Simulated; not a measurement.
**Relaxing caesium (hcp)**

Theory: DFT, RPBE, plane waves (420 eV) with PAW, scalar-relativistic. The PAW files were generated under PBE, with cores re-solved for the functional.

k-point mesh 7×7×4, Fermi-Dirac smearing 0.1 eV, no spin polarisation. Cell and atoms relax.

Starting structure:

```cif
data_structure
_symmetry_space_group_name_H-M 'P 1'
_symmetry_Int_Tables_number 1
_cell_length_a 5.3855
_cell_length_b 5.3855
_cell_length_c 8.7945
_cell_angle_alpha 90.000
_cell_angle_beta 90.000
_cell_angle_gamma 120.000
_cell_volume 220.90
loop_
_atom_site_label
_atom_site_type_symbol
_atom_site_fract_x
_atom_site_fract_y
_atom_site_fract_z
_atom_site_occupancy
Cs1 Cs 0.33333 0.66667 0.25000 1
Cs2 Cs 0.66667 0.33333 0.75000 1
```

Task: The pressure at the start is 0.4 GPa. By how much does the volume change?

Result: From 110.45 to 131.41 Å³ per atom, 19.0 %. The final cell has a = 5.698 Å, c = 9.346 Å (c/a = 1.640).

Task: How much energy does the relaxation gain?

Result: 23.6 meV per atom.

The RPBE relaxation behind this (2 atoms in its input) needed 7.8 s on 2 threads of Arm Neoverse V2. The host was shared, so the time is rough. The program was a development build.
